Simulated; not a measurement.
A run on CdTe (zincblende) left the output below. The cell was relaxed with r2SCAN and then strained (epitaxial +3.27 % in the plane normal to [111], free normal strain -2.62 %), with the atoms relaxed again with r2SCAN; k points keep the names of the unstrained zone.

The cell given to it:
```cif
data_structure
_symmetry_space_group_name_H-M 'P 1'
_symmetry_Int_Tables_number 1
_cell_length_a 4.6099
_cell_length_b 4.6099
_cell_length_c 4.6099
_cell_angle_alpha 62.605
_cell_angle_beta 62.605
_cell_angle_gamma 62.605
_cell_volume 73.29
loop_
_atom_site_label
_atom_site_type_symbol
_atom_site_fract_x
_atom_site_fract_y
_atom_site_fract_z
_atom_site_occupancy
Cd1 Cd 0.99628 0.99628 0.99628 1
Te1 Te 0.25372 0.25372 0.25372 1
```

What the program printed (shortened):
```
scf.n_extra_bands = 4 over 18 filled bands (N_el = 36.0): the run solves 22 bands
Functional definition: PBE
Crystal: 2 atoms, lattice volume = 73.292 Å³
Basis set: ecut = 420 eV, 1429 PW (Γ)
Symmetry: 6 space group operations
Space group: R3m (ITA 160)
k-points: 32 of 216 (time reversal used)
preconditioner: auto → none  [insulator: Δε(μ)=0.443 eV  σ=0.020 eV  ℏωp=18.4 eV]
SCF converged after 6 iterations
Free energy (F): -15235.314213 eV
Fermi energy:    6.791623 eV
--- Per-component energies (eV) ---
  E_band       = -819.343721
  E_kinetic    = 684.349639
  E_local      = -5576.577833
  E_nonlocal   = -276.719151
  E_hartree    = 2797.694746
  E_xc         = -300.315466
  E_vxc        = -324.787147
  E_paw        = -8746.094386
  E_vpaw       = -921.000906
  E_ewald      = -3817.651607
--- Forces (eV/Å), atoms counted from 1 ---
  atom   1  Cd    -0.00088    -0.00088    -0.00088
  atom   2  Te      0.00087      0.00087      0.00087
--- Stress (GPa, compression-positive) ---
       -0.398495       0.680431       0.680431
        0.680431      -0.398495       0.680431
        0.680431       0.680431      -0.398495
  P = ⅓ Tr σ = -0.3985 GPa (-3.985 kbar)
--- Band table (eV; the first three rows and the last of 32) ---
  k-point 0: bands = […, -1.5928, -1.3884, -1.3884, 6.3797, 6.3797, 6.5617, 7.0215, 10.9666, 10.9666, 11.4985]
  k-point 1: bands = […, -1.5217, -1.3902, -1.3878, 4.7530, 6.1990, 6.4001, 8.1421, 11.0940, 11.3009, 11.7065]
  k-point 2: bands = […, -1.3901, -1.3833, -1.2949, 3.1232, 5.8903, 6.0823, 8.3808, 11.6953, 11.8005, 12.4836]
  k-point 31: bands = […, -1.3768, -1.3768, -1.0335, 2.5535, 5.6383, 5.6383, 7.8485, 11.4547, 11.4547, 13.3485]
```

bands.tsv, columns around the gap (it counts bands from 0):
```tsv
# k_distance	band_13	band_14	band_15	band_16	band_17	band_18	band_19	band_20	band_21
# fermi_ev = 6.791623
# [0, 0, 0] at k_distance = 0.000000
# [-0.5, -0.5, 0] at k_distance = 0.946552
# [-0.375, -0.375, 0.25] at k_distance = 1.287816
# [-0.375, 0, 0.375] at k_distance = 1.863594
# [0, 0, 0.5] at k_distance = 2.439371
# [-0.5, -0.25, 0.25] at k_distance = 3.121899
# [-0.020833, 0, 0.020833] at k_distance = 4.111688
# levels_relative_to = fermi_ev
0.000	-8.180	-8.180	-0.412	-0.412	-0.230	0.230	4.175	4.175	4.707
0.947	-8.154	-7.773	-4.281	-2.092	-1.792	2.131	2.640	7.793	8.404
1.288	-8.169	-7.726	-4.163	-2.498	-1.796	2.360	4.346	6.664	6.894
1.864	-8.166	-7.753	-4.201	-2.615	-1.528	2.811	3.791	6.571	7.211
2.439	-8.169	-7.906	-4.378	-1.037	-0.849	1.523	4.935	5.019	6.613
3.122	-8.177	-7.712	-4.162	-2.386	-2.198	3.549	4.384	5.152	6.106
4.112	-8.180	-8.180	-0.605	-0.427	-0.211	0.385	4.164	4.199	4.717
```
In order the rows are Γ, X, U, K, L, W, Γ–K (0.06).

Q: What input produced it? Give the YAML.

A:
```yaml
crystal:
  # lattice and atoms as above
kpoints:
  mp_grid: { grid: [6, 6, 6] }
  band_path:
    path:
      - [0.0, 0.0, 0.0]
      - [-0.5, -0.5, 0.0]
      - [-0.375, -0.375, 0.25]
      - [-0.375, 0.0, 0.375]
      - [0.0, 0.0, 0.5]
      - [-0.5, -0.25, 0.25]
      - [-0.020833, 0.0, 0.020833]
    npoints: 1
hamiltonian:
  xc: pbe
scf:
  occupations: { method: fermi_dirac, width: 0.02 }
  n_extra_bands: 4
output:
  forces: true
  stress: true
  eigenvalues: true
```
A single point prints forces and stress when the output block asks for them. Not every key shows in the log; this is the file that was used.

Command: `dft run input.yaml --threads 4 --pin off --max-ram 3686MiB --backend cpu --events-out ev --progress --plain --runs-dir out`.

Calculated for a static, non-magnetic cell.

Spin-orbit coupling is left out, which matters wherever the heavy atoms make up the band edges.

The PBE single point behind this (2 atoms in its input) took 1.5 s of wall time on 4 threads (processor not recorded). The program was a development build.
